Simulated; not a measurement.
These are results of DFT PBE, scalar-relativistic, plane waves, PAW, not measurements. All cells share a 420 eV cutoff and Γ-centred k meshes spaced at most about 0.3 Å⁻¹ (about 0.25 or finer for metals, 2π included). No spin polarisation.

These are static total energies at zero pressure.

Two forms of Te2I3 were relaxed alike.

A.

Space group P4mm (No. 99). a = 5.083 Å, b = 5.083 Å, c = 8.485 Å, α = 90.00°, β = 90.00°, γ = 90.00°
| atom | site | symmetry | x | y | z |
| --- | --- | --- | --- | --- | --- |
| Te | 2c | 2mm. | 0.5000 | 0.0000 | 0.9457 |
| I | 2c | 2mm. | 0.5000 | 0.0000 | 0.6301 |
| I | 1b | 4mm | 0.5000 | 0.5000 | 0.2641 |

B.

Space group R32:H (No. 155). a = 8.081 Å, b = 8.081 Å, c = 14.541 Å, α = 90.00°, β = 90.00°, γ = 120.00°
```
atom  site  symmetry       x       y       z
  Te    6c        3.  0.3333  0.6667  0.9979
   I    9d        .2  0.9290  0.3333  0.3333
```

Question: Which form is favoured at zero pressure, and by what margin per atom?

Answer: A is lower, by 169 meV/atom. A has space group P4mm (No. 99), 43.8 Å³/atom and no gap on its mesh; B has space group R32 (No. 155), 54.8 Å³/atom and no gap. Counting I atoms around Te (those within 1.25 times the shortest such distance or 1.15 times the sum of covalent radii), A has Te 1 and B has Te 3. Even the lower one lies +0.14 eV/atom against the reference forms of the elements (uncorrected), so neither is stable at this level. In A, around Te lie 1 I at 2.68 Å, 4 Te at 3.59 Å and 2 I at 3.71 Å; around I on a site of symmetry 2mm lie 1 Te at 2.68 Å, 4 I at 3.59 Å and 2 I at 4.01 Å; around I on a site of symmetry 4mm lie 4 Te at 3.71 Å and 4 I at 4.01 Å. In B, Te has 3 I at 3.02 Å; I has 2 Te at 3.02 Å and 2 I at 3.67 Å. Both come from invented guesses. The lowest form computed isn't among them: it has space group R-3m (No. 166), 43.4 Å³/atom and lies 85 meV/atom below the best shown.

Weakly bound directions are ill-defined at this level, which has no dispersion term (P4mm, R32), and this can change margins and order among such cells. These runs have no spin–orbit coupling, which can matter for I and Te. In P4mm, R32 an odd number of electrons in the primitive cell allows no gap without spin; a larger cell or a magnetic state could open one. Cells relaxed within their symmetry can be saddle points. Some candidate types were left out of the draw beforehand, so a known form may be missing.
